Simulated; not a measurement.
## Bands of CdTe

```
Cd Te
1.0
     4.67583    0.00000    0.00000
    -2.33791    4.04939    0.00000
     0.00000    0.00000    7.66871
Cd Te
2 2
Direct
  0.33333 0.66667 0.00074
  0.66667 0.33333 0.50074
  0.33333 0.66667 0.37526
  0.66667 0.33333 0.87526
```

Atoms are numbered in the order listed.

The structure comes from a relaxation in the same program, started in the wurtzite type, and has space group P6_3mc. Whether it is a known phase or the ground state wasn't checked.

No spin–orbit coupling, which matters for the heavy atoms here.

The calculation used DFT, PBE, all-electron LAPW, scalar-relativistic.

Numerical set-up: a Γ-centred 10×10×6 k mesh, Fermi–Dirac smearing of 0.05 eV, basis error target 1 meV/atom, no spin polarisation.

Points in fractions of the reciprocal vectors of this cell: Γ (0, 0, 0), M (0.5, 0, 0), K (0.333, 0.333, 0), A (0, 0, 0.5), L (0.5, 0, 0.5), H (0.333, 0.333, 0.5). The path joins them by straight lines in the order Γ–M–K–Γ–A–L–H–A–L; legs that retrace an earlier one aren't tabulated. Energies are in eV from the top of the valence band.

Metal or insulator at this level of theory?

An insulator or semiconductor: gap 0.61 eV, direct at Γ.

Tabulate bands 42 to 47, counted from the lowest band of the run, along the path.


```csv
k (1/Å),point,band 42,band 43,band 44,band 45,band 46,band 47
0.00,Γ,-0.06,0.00,0.00,0.61,1.60,4.59
0.19,,-0.88,-0.17,-0.11,1.49,2.22,4.29
0.39,,-1.24,-0.50,-0.36,2.22,2.69,4.38
0.58,,-1.54,-0.98,-0.60,2.47,2.62,4.28
0.78,M,-1.66,-1.26,-0.70,2.49,2.58,4.14
0.89,,-1.78,-1.29,-0.86,2.75,2.79,4.05
1.00,,-1.98,-1.37,-1.19,3.24,3.35,3.83
1.11,,-1.94,-1.53,-1.47,3.56,3.72,3.88
1.22,K,-1.74,-1.74,-1.57,3.51,3.94,3.94
1.45,,-2.22,-1.27,-1.19,3.35,3.81,3.84
1.67,,-1.57,-0.67,-0.61,2.60,3.26,4.26
1.90,,-0.91,-0.20,-0.17,1.65,2.38,4.22
2.12,Γ,-0.06,0.00,0.00,0.61,1.60,4.59
2.22,,-0.53,-0.03,-0.03,1.04,1.63,4.62
2.32,,-0.61,-0.12,-0.12,1.58,1.72,4.57
2.43,,-0.50,-0.24,-0.24,1.83,1.89,4.69
2.53,A,-0.37,-0.37,-0.37,1.93,1.93,5.02
2.72,,-0.86,-0.52,-0.52,2.47,2.47,4.42
2.92,,-1.31,-0.84,-0.84,2.71,2.71,4.25
3.11,,-1.33,-1.12,-1.12,2.40,2.40,4.03
3.31,L,-1.28,-1.22,-1.22,2.25,2.25,3.88
3.42,,-1.49,-1.15,-1.15,2.40,2.40,4.00
3.53,,-1.83,-1.10,-1.10,2.66,2.66,4.40
3.64,,-2.11,-1.06,-1.06,2.81,2.81,4.93
3.75,H,-2.21,-1.04,-1.04,2.85,2.85,5.08
3.98,,-1.88,-1.12,-1.12,2.88,2.88,4.77
4.20,,-1.31,-1.14,-1.14,3.01,3.01,4.28
4.42,,-0.95,-0.59,-0.59,2.60,2.60,4.33
4.65,A,-0.37,-0.37,-0.37,1.93,1.93,5.02
```

The run behind this (4 atoms in its input) needed 84 s of wall time on one thread (processor not recorded). Launch command: `dft run input.yaml --threads 1 --pin off --max-ram 3072MiB --backend cpu --events-out ev --progress --plain --runs-dir out`. The program was a development build.
